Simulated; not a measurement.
SiC:

```
Si C
1.0
     0.00000    2.41751    2.41751
     2.41751    0.00000    2.41751
     2.41751    2.41751    0.00000
Si C
1 1
Direct
  0.00000 0.00000 0.00000
  0.50000 0.50000 0.50000
```

The cell was built by a generator and needn't be a form met in nature.

Program: an electronic-structure code. Alike in all runs: potentials or basis built-in PAW; no spin polarisation; cell as given; k mesh 5 × 5 × 5; cutoff (eV) 420; smearing fermi-dirac 0.05 eV; the mesh is coarse, so values aren't converged.

**Question.** Order these runs on this cell by their pressure, lowest first.
A. level HSE06; points for each segment of the path 4
B. level PBEsol0
C. level B3LYP

**Answer.** B (-46.9 GPa), A (-44.6 GPa), C (-38.5 GPa).

Caveats: all runs use coarse meshes; the pressure on the cell as given is tens of GPa; the PAW data sets come from PBE, with cores solved anew for the run's functional, which leaves a small shift of forces and pressure; the thresholds are loose for stress.

Wall time of the runs with 2 atoms in the input: B3LYP single point, 6.6 s; PBEsol0 single point, 10 s; HSE06 band structure, 24 s. They ran on one NVIDIA H100 GPU, with 2 threads of AMD EPYC 7R13 (Zen 3). This isn't a like-for-like benchmark. The hosts were shared, and the program was a development build.
